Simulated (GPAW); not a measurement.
# Work function of B/Au(111) at several levels

Wanted: work functions and dipole of B/Au(111), with the cost of each level.

Program: GPAW 26.7.0. Level of theory: GPAW, PAW setups; slab in vacuum, relaxation, in the first sound run; inputs show where later runs differ. Results are calculated unless marked as measured.

## (1) The structure

The cell holds 5 atoms: 4 Au and 1 B. Its edges and angles: a = 2.885 Å, b = 2.885 Å, c = 22.504 Å, α = 90.0°, β = 90.0°, γ = 60.0°. Vacuum lies along c.

As a file:

```
Au B
1.0
     2.88500    0.00000    0.00000
     1.44250    2.49848    0.00000
     0.00000    0.00000   22.50399
Au B
4 1
Direct
  0.00000 0.00000 0.31106
  0.33333 0.33333 0.41573
  0.66667 0.66667 0.52040
  0.00000 0.00000 0.62508
  0.33333 0.33333 0.68894
```

## (2) Relaxation

Forces are removed first; all later runs use this geometry. The lowest 2 atoms are held at bulk positions and keep their forces.

run.py reads:

```python
import json
import numpy as np
from ase import Atoms
from ase.constraints import FixAtoms
from ase.optimize import BFGS
from gpaw import GPAW, PW

slab = Atoms(
    ['Au', 'Au', 'Au', 'Au', 'B'],
    positions=[
        [0.00000, 0.00000, 7.00000],
        [1.44250, 0.83283, 9.35559],
        [2.88500, 1.66565, 11.71118],
        [0.00000, 0.00000, 14.06677],
        [1.44250, 0.83283, 15.50399]],
    cell=[[2.885, 0.0, 0.0], [1.4425, 2.49848, 0.0], [0.0, 0.0, 22.50399]],
    pbc=[True, True, False])

slab.calc = GPAW(mode=PW(500), xc='PBE', kpts={'size': (13, 13, 1), 'gamma': True},
                 occupations={'name': 'fermi-dirac', 'width': 0.1}, nbands='200%',
                 convergence={'density': 1e-05}, maxiter=200,
                 poissonsolver={'dipolelayer': 'xy'},
                 symmetry={'tolerance': 1e-3, 'extra_ids': [1, 1, 0, 0, 0]}, txt='slab.txt')
result = {}
slab.set_constraint(FixAtoms([0, 1]))
path = []
opt = BFGS(slab, maxstep=0.2)
opt.attach(lambda: path.append((slab.get_potential_energy(), slab.positions.tolist(), slab.get_forces().tolist())))
result['relaxed'] = bool(opt.run(fmax=0.03, steps=40))
result['path'] = path
energy = slab.get_potential_energy()
fermi = slab.calc.get_fermi_level()
v = slab.calc.get_electrostatic_potential().mean((0, 1)) - fermi
n = slab.calc.get_pseudo_density().mean((0, 1))
L = slab.cell[2, 2]
z = np.arange(len(v)) * L / len(v)
low, high = slab.positions[:, 2].min(), slab.positions[:, 2].max()
below, above = np.interp([low - 4.8, high + 4.8], z, v)
slopes = [np.interp(x, z, np.gradient(v, z)) for x in (low - 4.8, high + 4.8)]
eps = np.array([[slab.calc.get_eigenvalues(k, s) for k in range(len(slab.calc.get_ibz_k_points()))]
                for s in range(slab.calc.get_number_of_spins())]) - fermi
top, bottom = eps[eps < 0].max(), eps[eps > 0].min()
dipole = slab.get_dipole_moment()[2]
print(f'energy {energy:.4f} eV, Fermi level {fermi:.4f} eV, dipole {dipole:.5f} e A')
print(f'potential 4.8 A off the faces, from the Fermi level: lower {below:.4f} eV, upper {above:.4f} eV')
print(f'slope of the potential there: lower {slopes[0]:.5f}, upper {slopes[1]:.5f} eV/A')
print(f'nearest levels on the mesh: {top:.4f} and {bottom:.4f} eV')
print('magnetic moment', round(slab.get_magnetic_moment(), 3))
result.update(energy=energy, fermi=fermi, dipole=dipole, below=below, above=above, slopes=slopes, edges=[top, bottom],
              z=z.tolist(), v=v.tolist(), n=n.tolist(), positions=slab.positions.tolist(),
              forces=slab.get_forces(apply_constraint=False).tolist(), moments=slab.get_magnetic_moments().tolist())
json.dump(result, open('result.json', 'w'))
```

Started as:

```bash
OMP_NUM_THREADS=1 OPENBLAS_NUM_THREADS=1 python run.py
```

What it wrote:

```text
Step          Energy          fmax
BFGS:    0      -15.603696        0.803733
BFGS:    1      -15.613097        0.679546
BFGS:    2      -15.637054        0.320423
BFGS:    3      -15.640299        0.354168
BFGS:    4      -15.656672        0.445569
BFGS:    5      -15.677161        0.458557
BFGS:    6      -15.702459        0.368879
BFGS:    7      -15.714271        0.226575
BFGS:    8      -15.717622        0.090583
BFGS:    9      -15.718262        0.016125
energy -15.6884 eV, Fermi level 1.8018 eV, dipole -0.02189 e A
potential 4.8 A off the faces, from the Fermi level: lower 5.1963 eV, upper 5.7432 eV
slope of the potential there: lower -0.00032, upper 0.00016 eV/A
nearest levels on the mesh: -0.0213 and 0.0884 eV
magnetic moment 0.0
```

It took 19 min on 1 thread of Arm Neoverse V1, shared host; peak memory 0.26 GiB.

Step by step:

```
step  energy less that of the first step (eV)  largest force (eV/Å)
   1                                   0.0000                0.8037
   2                                  -0.0095                0.6795
   3                                  -0.0340                0.3204
   4                                  -0.0374                0.3542
   5                                  -0.0544                0.4456
   6                                  -0.0756                0.4586
   7                                  -0.1016                0.3689
   8                                  -0.1134                0.2266
   9                                  -0.1166                0.0906
  10                                  -0.1171                0.0161
```

The atoms that moved most (Å):

```
atom     dx     dy     dz  length
 Au4  0.000  0.000  0.367   0.367
  B5  0.000  0.000  0.360   0.360
 Au3  0.000  0.000  0.139   0.139
```

The relaxed structure:

```xyz
5
Lattice="2.8850 0.0000 0.0000 1.4425 2.4985 0.0000 0.0000 0.0000 22.5040" Properties=species:S:1:pos:R:3
Au    0.0000    0.0000    7.0000
Au    1.4425    0.8328    9.3556
Au    2.8850    1.6657   11.8506
Au    0.0000    0.0000   14.4339
B     1.4425    0.8328   15.8641
```

Numbers from this step:

| Property | Result |
| --- | --- |
| dipole along the normal | -0.02189 e·Å |
| levels nearest the Fermi level on the mesh | -0.02125, 0.08836 eV from the Fermi level |
| upper work function | 5.743 eV |
| lower work function | 5.196 eV |

The electrostatic potential energy of an electron (without an applied field's), less the Fermi level, planar mean oscillates, so the rows of the table below give means over windows of 2.44 Å about each position, cut where the curve ends. Its maxima inside the range that stand out by 2 % of the span (Å: eV): 8.2: 0.493, 10.6: 1.27, 13.1: 1.25, 15.4: -6.45. Its minima: 7.0: -23.2, 9.4: -23.5, 11.8: -23.4, 14.4: -25.1, 15.8: -11.7.

Electrostatic potential energy of an electron (without an applied field's), less the Fermi level, planar mean against z; means over each step:

```
z (Å)  electrostatic potential energy of an electron (without an applied field's), less the Fermi level, planar mean (eV)
 1.22                                                                                                                5.22
 3.66                                                                                                                5.17
 6.10                                                                                                               -5.47
 8.54                                                                                                               -10.0
10.98                                                                                                               -8.95
13.42                                                                                                               -8.86
15.86                                                                                                               -6.28
18.30                                                                                                                5.58
20.74                                                                                                                5.74
```

The pseudo valence density, planar mean oscillates, so the rows of the table below give means over windows of 2.44 Å about each position, cut where the curve ends. Its maxima inside the range that stand out by 2 % of the span (Å: e/Å³): 6.9: 1.26, 9.4: 1.28, 11.8: 1.27, 14.4: 1.28. Its minima: 8.3: 0.249, 10.7: 0.206, 13.1: 0.181.

Table of pseudo valence density, planar mean by z; means over each step:

z (Å), pseudo valence density, planar mean (e/Å³) and a bar:
```
     1.22       0.00 
     3.66       0.00 
     6.10       0.46 #####################
     8.54       0.65 ##############################
    10.98       0.61 ############################
    13.42       0.57 ##########################
    15.86       0.37 #################
    18.30       0.01 
    20.74       0.00
```

The relaxation lowered the energy of the cell by 0.117 eV (energies extrapolated to zero smearing; the optimiser's log prints free energies). The largest force left on a free atom is 0.016 eV/Å.

## (3) The slab's potential

With the geometry fixed, the planar mean of the potential gives the vacuum level on each side.

This step: GPAW, PAW setups; slab in vacuum (GPAW 26.7.0).

Edit run.py of step 2 so:

```diff
@@ -3,4 +3,2 @@
 from ase import Atoms
-from ase.constraints import FixAtoms
-from ase.optimize import BFGS
 from gpaw import GPAW, PW
@@ -12,5 +10,5 @@
         [1.44250, 0.83283, 9.35559],
-        [2.88500, 1.66565, 11.71118],
-        [0.00000, 0.00000, 14.06677],
-        [1.44250, 0.83283, 15.50399]],
+        [2.88500, 1.66565, 11.85064],
+        [-0.00000, -0.00000, 14.43389],
+        [1.44250, 0.83283, 15.86408]],
     cell=[[2.885, 0.0, 0.0], [1.4425, 2.49848, 0.0], [0.0, 0.0, 22.50399]],
@@ -22,10 +20,4 @@
                  poissonsolver={'dipolelayer': 'xy'},
-                 symmetry={'tolerance': 1e-3, 'extra_ids': [1, 1, 0, 0, 0]}, txt='slab.txt')
+                 symmetry={'tolerance': 1e-3}, txt='slab.txt')
 result = {}
-slab.set_constraint(FixAtoms([0, 1]))
-path = []
-opt = BFGS(slab, maxstep=0.2)
-opt.attach(lambda: path.append((slab.get_potential_energy(), slab.positions.tolist(), slab.get_forces().tolist())))
-result['relaxed'] = bool(opt.run(fmax=0.03, steps=40))
-result['path'] = path
 energy = slab.get_potential_energy()
```

What it wrote:

```text
energy -15.6884 eV, Fermi level 1.8018 eV, dipole -0.02187 e A
potential 4.8 A off the faces, from the Fermi level: lower 5.1962 eV, upper 5.7433 eV
slope of the potential there: lower -0.00034, upper 0.00017 eV/A
nearest levels on the mesh: -0.0212 and 0.0884 eV
magnetic moment 0.0
```

The job ended after 2.4 min (1 thread; peak memory 0.25 GiB).

Numbers from this step:

* dipole along the normal: -0.02187 e·Å

The electrostatic potential energy of an electron (without an applied field's), less the Fermi level, planar mean oscillates, so the rows of the table below give means over windows of 2.44 Å about each position, cut where the curve ends. Its maxima inside the range that stand out by 2 % of the span (Å: eV): 8.2: 0.493, 10.6: 1.27, 13.1: 1.25, 15.4: -6.45. Its minima: 7.0: -23.2, 9.4: -23.5, 11.8: -23.4, 14.4: -25.1, 15.8: -11.7.

The electrostatic potential energy of an electron (without an applied field's), less the Fermi level, planar mean by z; means over each step:

z (Å), electrostatic potential energy of an electron (without an applied field's), less the Fermi level, planar mean (eV) and a bar from the least value:
```
     1.22        5.2 #############################
     3.66        5.2 #############################
     6.10       -5.5 #########
     8.54      -10.0 
    10.98       -9.0 ##
    13.42       -8.9 ##
    15.86       -6.3 #######
    18.30        5.6 ##############################
    20.74        5.7 ##############################
```

The pseudo valence density, planar mean by z:

z (Å), pseudo valence density, planar mean (e/Å³) and a bar:
```
      3.0       0.00 
      3.5       0.00 
      4.0       0.00 
      4.5       0.00 
      5.0       0.01 
      5.5       0.05 #
      6.0       0.20 #####
      6.5       0.64 ################
      7.0       1.24 ##############################
      7.5       0.65 ################
      8.0       0.28 #######
      8.5       0.34 ########
      9.0       0.86 #####################
      9.5       1.16 ############################
     10.0       0.49 ############
     10.5       0.21 #####
     11.0       0.33 ########
     11.5       0.87 #####################
     12.0       1.18 #############################
     12.5       0.48 ############
     13.0       0.20 #####
     13.5       0.27 #######
     14.0       0.73 ##################
     14.5       1.24 ##############################
     15.0       0.66 ################
     15.5       0.41 ##########
     16.0       0.27 #######
     16.5       0.17 ####
     17.0       0.06 #
     17.5       0.01 
     18.0       0.00 
     18.5       0.00 
     19.0       0.00 
     19.5       0.00
```

Force by atom:

```
atom  x (eV/Å)  y (eV/Å)  z (eV/Å)   size
 Au1     0.000     0.000    -0.565  0.565
 Au2     0.000     0.000     0.585  0.585
 Au3     0.000     0.000    -0.012  0.012
 Au4     0.000     0.000    -0.016  0.016
  B5     0.000     0.000     0.010  0.010
```

The potential is flat to 3.4e-4 eV/Å where it is read, so the vacuum is wide enough.

## (4) OptPBE vdW: xc = "optPBE-vdW"

The same geometry under optPBE-vdW, to see how far the functional moves the levels against the vacuum (the van der Waals functionals take revPBE setups).

Edit run.py of step 3 so:

```diff
@@ -16,3 +16,3 @@
 
-slab.calc = GPAW(mode=PW(500), xc='PBE', kpts={'size': (13, 13, 1), 'gamma': True},
+slab.calc = GPAW(mode=PW(500), xc='optPBE-vdW', kpts={'size': (13, 13, 1), 'gamma': True},
                  occupations={'name': 'fermi-dirac', 'width': 0.1}, nbands='200%',
```

What it wrote:

```text
energy -81.7600 eV, Fermi level 1.7142 eV, dipole -0.02414 e A
potential 4.8 A off the faces, from the Fermi level: lower 5.3536 eV, upper 5.9577 eV
slope of the potential there: lower -0.00053, upper 0.00023 eV/A
nearest levels on the mesh: -0.0076 and 0.0760 eV
magnetic moment 0.0
```

The job ended after 2.4 min (1 thread; peak memory 0.39 GiB).

This step gave:

```
dipole along the normal                    : -0.02414 e·Å
levels nearest the Fermi level on the mesh : -0.007564, 0.07597 eV from the Fermi level
upper work function                        : 5.958 eV
lower work function                        : 5.354 eV
```

The electrostatic potential energy of an electron (without an applied field's), less the Fermi level, planar mean oscillates, so the rows of the table below give means over windows of 2.44 Å about each position, cut where the curve ends. Its maxima inside the range that stand out by 2 % of the span (Å: eV): 8.2: 0.373, 10.6: 1.15, 13.1: 1.14, 15.4: -6.45. Its minima: 7.0: -23.1, 9.4: -23.4, 11.8: -23.3, 14.4: -25.0, 15.8: -11.7.

The electrostatic potential energy of an electron (without an applied field's), less the Fermi level, planar mean by z; means over each step:

```
z (Å)  electrostatic potential energy of an electron (without an applied field's), less the Fermi level, planar mean (eV)
 1.22                                                                                                                5.38
 3.66                                                                                                                5.32
 6.10                                                                                                               -5.42
 8.54                                                                                                               -10.0
10.98                                                                                                               -8.98
13.42                                                                                                               -8.88
15.86                                                                                                               -6.23
18.30                                                                                                                5.77
20.74                                                                                                                5.96
```

The pseudo valence density, planar mean oscillates, so the rows of the table below give means over windows of 2.44 Å about each position, cut where the curve ends. Its maxima inside the range that stand out by 2 % of the span (Å: e/Å³): 6.9: 1.26, 9.4: 1.28, 11.8: 1.28, 14.4: 1.29. Its minima: 8.3: 0.245, 10.7: 0.203, 13.1: 0.178.

Table of pseudo valence density, planar mean by z; means over each step:

z (Å), pseudo valence density, planar mean (e/Å³) and a bar:
```
     1.22       0.00 
     3.66       0.00 
     6.10       0.46 #####################
     8.54       0.65 ##############################
    10.98       0.61 ############################
    13.42       0.57 ##########################
    15.86       0.37 #################
    18.30       0.01 
    20.74       0.00
```

Force by atom:

```
atom  x (eV/Å)  y (eV/Å)  z (eV/Å)   size
 Au1     0.000     0.000    -0.877  0.877
 Au2     0.000     0.000     0.652  0.652
 Au3     0.000     0.000     0.039  0.039
 Au4     0.000     0.000    -0.201  0.201
  B5     0.000     0.000     0.387  0.387
```

The upper face's work function is 5.958 eV, against 5.743 eV in the first plane-wave PBE run at this geometry.

## (5) Self-consistent run: xc = "revPBE"

The same geometry under revPBE, to see how far the functional moves the levels against the vacuum.

Edit run.py of step 4 so:

```diff
@@ -16,3 +16,3 @@
 
-slab.calc = GPAW(mode=PW(500), xc='optPBE-vdW', kpts={'size': (13, 13, 1), 'gamma': True},
+slab.calc = GPAW(mode=PW(500), xc='revPBE', kpts={'size': (13, 13, 1), 'gamma': True},
                  occupations={'name': 'fermi-dirac', 'width': 0.1}, nbands='200%',
```

What it wrote:

```text
energy -13.5329 eV, Fermi level 1.9009 eV, dipole -0.02475 e A
potential 4.8 A off the faces, from the Fermi level: lower 5.0373 eV, upper 5.6567 eV
slope of the potential there: lower -0.00038, upper 0.00018 eV/A
nearest levels on the mesh: -0.0239 and 0.0941 eV
magnetic moment 0.0
```

Run time: 2.5 min. Hardware: 1 thread; peak memory 0.25 GiB.

Numbers from this step:

- dipole along the normal: -0.02475 e·Å
- levels nearest the Fermi level on the mesh: -0.02393, 0.09405 eV from the Fermi level
- upper work function: 5.657 eV
- lower work function: 5.037 eV

The electrostatic potential energy of an electron (without an applied field's), less the Fermi level, planar mean oscillates, so the rows of the table below give means over windows of 2.44 Å about each position, cut where the curve ends. Its maxima inside the range that stand out by 2 % of the span (Å: eV): 8.2: 0.391, 10.6: 1.17, 13.1: 1.15, 15.4: -6.52. Its minima: 7.0: -23.2, 9.4: -23.5, 11.8: -23.5, 14.4: -25.1, 15.8: -11.8.

The electrostatic potential energy of an electron (without an applied field's), less the Fermi level, planar mean by z; means over each step:

```
z (Å)  electrostatic potential energy of an electron (without an applied field's), less the Fermi level, planar mean (eV)
 1.22                                                                                                                5.06
 3.66                                                                                                                5.01
 6.10                                                                                                               -5.58
 8.54                                                                                                               -10.1
10.98                                                                                                               -9.04
13.42                                                                                                               -8.94
15.86                                                                                                               -6.35
18.30                                                                                                                5.49
20.74                                                                                                                5.66
```

The upper face's work function is 5.657 eV, against 5.743 eV in the first plane-wave PBE run at this geometry.

(Part 1 of 2 ends here.)

[Logs are printed without paths, hosts, clocks, repeated set-up lines and the standing remarks that a program may print on its own settings, such as how far it seeks lower states.]

[Hosts, paths, dates, database ids (printed as entryN), source tags and the programs' standing remarks are cut or masked in the printed files.]
